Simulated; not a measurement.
input.yaml

```yaml
crystal:
  lattice:
    - [2.2924582305, 1.3235513765, 4.0467531177]
    - [-2.2924582305, 1.3235513765, 4.0467531177]
    - [0.0, -2.647102753, 4.0467531177]
  atoms:
    - { symbol: Bi, position: [0.2337113826, 0.2337113826, 0.2337113826] }
    - { symbol: Bi, position: [0.7662886174, 0.7662886174, 0.7662886174] }
hamiltonian:
  xc: pbe
  pseudopotentials:
    kind: paw
    paw:
      Bi: "pseudopotentials/Bi.paw"
basis:
  ecutwfc: 420
  fft_grid_basis: typed
kpoints:
  mp_grid: { grid: [14, 14, 14], shift: [0, 0, 0] }
magnetization:
  spin_polarized: false
scf:
  occupations: { method: fermi_dirac, width: 0.1 }
```

Terminal output

```
Engine: dft, x86_64-unknown-linux-gnu
Pseudopotentials: kind: paw
Pseudopotential: Bi, paw, valence charge 15, recommended cutoff 420 eV (normal) 
Functional definition: PBE
  parameter kappa = 0.804
  parameter beta = 0.06672455060314922
  exchange = pbe_x(kappa = kappa, mu = beta*pi^2/3)
  correlation = pbe_c(beta = beta)
Crystal: 2 atoms, lattice volume = 73.672 Å³
Basis set: ecut = 420 eV, 1465 PW (Γ)
Bands: 19, of which v1, the nominal top of the filled ones, is band 15 counted from 1 (14 counted from 0)
Symmetry: 12 space group operations
Space group: R-3m (ITA 166), of the structure as read, at distance tolerance 4.2e-5 Å
k-points: 288 of 2744
Non-local potential: Bi, projectors of the file, l = 0: 2, l = 1: 2, l = 2: 2, l = 3: 2
PAW form: soft (Blöchl's): semilocal exchange-correlation on the pseudo side does not see the compensation charge
PAW one-centre angular grid: Bi, 590 points (default); XC on 64 Gauss nodes
Initial density: superposition of atomic densities (neutral atoms: chi_scale 0, normalization atom), corrected by the library's trained network
Initial wavefunctions: pseudopotential atomic-orbital guess
Functional: x = pbe(κ = 0.804, μ = 0.2195149727645171), c = pbe(β = 0.06672455060314922)
SCF iter   1: F=—  HF=-24793.105821 eV  |F-HF|=—  |Δ(HF+E_count)|=         —  Δρ=1.33e-3  dr2=1.26e-3  ethr=1.77e-3  ⟨swp⟩=6.1  Hψ=27213  notcnv=0
SCF iter   2: F=—  HF=-24793.104972 eV  |F-HF|=—  |Δ(HF+E_count)|=   8.48e-4  Δρ=8.05e-4  dr2=4.17e-4  ethr=4.20e-6  ⟨swp⟩=2.2  Hψ=12130  notcnv=0
SCF iter   3: F=—  HF=-24793.105114 eV  |F-HF|=—  |Δ(HF+E_count)|=   1.42e-4  Δρ=2.75e-4  dr2=4.55e-5  ethr=1.39e-6  ⟨swp⟩=2.0  Hψ=9797  notcnv=0
SCF iter   4: F=—  HF=-24793.105124 eV  |F-HF|=—  |Δ(HF+E_count)|=   1.04e-5  Δρ=1.21e-4  dr2=1.34e-5  ethr=1.52e-7  ⟨swp⟩=2.1  Hψ=9842  notcnv=0
SCF iter   5: F=—  HF=-24793.105128 eV  |F-HF|=—  |Δ(HF+E_count)|=   3.63e-6  Δρ=3.74e-5  dr2=1.75e-6  ethr=4.46e-8  ⟨swp⟩=3.0  Hψ=9843  notcnv=0
SCF iter   6: F=—  HF=-24793.105128 eV  |F-HF|=—  |Δ(HF+E_count)|=   3.27e-7  Δρ=9.75e-6  dr2=1.01e-7  ethr=5.84e-9  ⟨swp⟩=2.0  Hψ=6917  notcnv=0
SCF iter   7: F=-24793.105128 eV  HF=-24793.105128 eV  |F-HF|=4.47e-9  |Δ(HF+E_count)|=   6.65e-8  Δρ=2.66e-6  dr2=8.57e-9  ethr=3.33e-10  ⟨swp⟩=2.1  Hψ=10981  notcnv=0
SCF 1 converged in 7 iterations: F = -24793.105128 eV  dr2 = 8.57e-9
SCF converged after 7 iterations
Free energy (F): -24793.105128 eV
Harris-Foulkes:  -24793.105128 eV  (|F-HF|=4.47e-9)
Internal energy: -24793.093637 eV  (E = F + TS)
E sigma→0 (E₀):  -24793.099383 eV
Entropy (-TS):   -0.011491 eV (-5.746 meV/atom)
Fermi energy:    9.132455 eV
--- Per-component energies (eV) ---
  E_band       = -235.628259
  E_kinetic    = 603.925849
  E_local      = -3182.472781  (includes V_loc(G=0)·N_el)
  E_nonlocal   = 1118.885151
  E_hartree    = 1041.889946
  E_xc         = -301.783402
  E_vxc        = -287.481070  (∫ρ·V_xc dr)
  E_paw        = -21326.454580  (= ΣΔE_a)
  E_vpaw       = -572.265341  (= ΣTr[D̂ρ^β])
  E_aug_tail   = -0.000875  (compensation charges beyond the density's cutoff)
  E_ewald      = -2747.082945
  E_smearing   = -0.011491  (= −TS)
  E_closure    = -0.000000  (closes the sum)
  Σ components = -24793.105128   (vs F -24793.105128, Δ=0.00e0)
```

Cost: the run behind this (2 atoms in its input) took 23 s of wall time on one thread (processor not recorded). The program was a development build.
